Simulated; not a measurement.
# Two states of KVF$_{3}$

```xyz
5
Lattice="4.0967 0.0498 0.0139 0.0498 4.1685 -0.0116 0.0139 -0.0116 4.2626" Properties=species:S:1:pos:R:3 pbc="T T T"
V     2.1129    2.2070    2.1844
F     2.1239    1.9861    4.2595
F     3.9923    2.2598    2.3212
F     2.0353    4.0835    2.1940
K     0.0949    0.0866    0.0136
```

The numbers come from plane-wave PAW DFT: r2SCAN, 500 eV, 5×4×4 Γ-centred k points, tetrahedron occupations. Nothing was relaxed.

State A: no moments (no spin polarisation). State B: V1 up (collinear spin).

Compare the two self-consistent states.

State B is lower by 501.2 meV an atom at zero smearing.

```json
{"state": "A", "free energy (meV/atom)": "501.2", "largest moment in a small sphere (μB)": "0.00", "net moment (μB/cell)": "0.00", "gap on mesh (eV)": "metal", "pressure (GPa)": "-2.1", "largest force (eV/Å)": "3.21"}
{"state": "B", "free energy (meV/atom)": "0.0", "largest moment in a small sphere (μB)": "2.07", "net moment (μB/cell)": "3.00", "gap on mesh (eV)": "1.20", "pressure (GPa)": "1.7", "largest force (eV/Å)": "3.45"}
```

Origin: a strained cell with displaced atoms, so it need not be a known compound. Caveats: empty levels are not fully converged; an odd or shifted mesh can miss the band edges, so this level's true gap may be smaller; atoms or cell far from equilibrium; forces and stress under tetrahedra may miss the slope of the energy; odd electron count without spin polarisation, so a magnetic state may lie lower; correlation that this level lacks may open a gap in such a compound; the k mesh is coarse if the cell is a metal.

Of two timed runs behind this (inputs of 5 atoms), the shorter needed 62 s of wall time and the longer 87 s, on one thread (processor not recorded). The program was a development build.
